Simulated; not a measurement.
All numbers below come from DFT PBE, scalar-relativistic, plane waves, PAW. Settings: cutoff 420 eV, Γ-centred meshes spaced at most about 0.3 Å⁻¹, and about 0.25 Å⁻¹ or finer for metals (2π included), Gaussian smearing. No spin polarisation.

These are static total energies at zero pressure.

Question: Which of these relaxed structures of Cd₂CuB₂ is the lowest in energy?
1.

Space group P-3m1 (No. 164). a = 3.465 Å, b = 3.465 Å, c = 7.555 Å, α = 90.00°, β = 90.00°, γ = 120.00°
```tsv
atom	site	symmetry	x	y	z
Cd	2d	3m.	0.3333	0.6667	0.6526
Cu	1a	-3m.	0.0000	0.0000	0.0000
B	2d	3m.	0.3333	0.6667	0.9802
```

2.

Space group P6/mmm (No. 191). a = 4.750 Å, b = 4.750 Å, c = 5.377 Å, α = 90.00°, β = 90.00°, γ = 120.00°
| atom | site | symmetry | x | y | z |
| --- | --- | --- | --- | --- | --- |
| Cd | 2d | -6m2 | 0.3333 | 0.6667 | 0.5000 |
| Cu | 1b | 6/mmm | 0.0000 | 0.0000 | 0.5000 |
| B | 2e | 6mm | 0.0000 | 0.0000 | 0.1481 |

3.

Space group P6/mmm (No. 191). a = 3.391 Å, b = 3.391 Å, c = 9.053 Å, α = 90.00°, β = 90.00°, γ = 120.00°
| atom | site | symmetry | x | y | z |
| --- | --- | --- | --- | --- | --- |
| Cd | 2e | 6mm | 0.0000 | 0.0000 | 0.6659 |
| Cu | 1a | 6/mmm | 0.0000 | 0.0000 | 0.0000 |
| B | 2c | -6m2 | 0.3333 | 0.6667 | 0.0000 |

Answer: 1. The next of these, cell 3, lies 48 meV/atom higher. Counting B atoms around Cd and Cu (those within 1.25 times the shortest such distance or 1.15 times the sum of covalent radii; the shortest distance is added where it exceeds 1.18 times the sum of covalent radii): cell 1 has Cd 1, Cu 6; cell 3 has Cd 6 from 3.6 Å, Cu 6; cell 2 has Cd 6 from 3.3 Å, Cu 2. Cell 3 holds B–B nets (shortest 1.96 Å); cell 2 holds B–B pairs (shortest 1.59 Å) (bonds between like non-metal atoms; other contacts aren't counted). All come from invented guesses. Even the lowest of the cells shown lies +0.43 eV/atom against the elements.

Cells relaxed within their symmetry can be saddle points. Some types were kept out of the candidates beforehand, so the set may lack a known form.
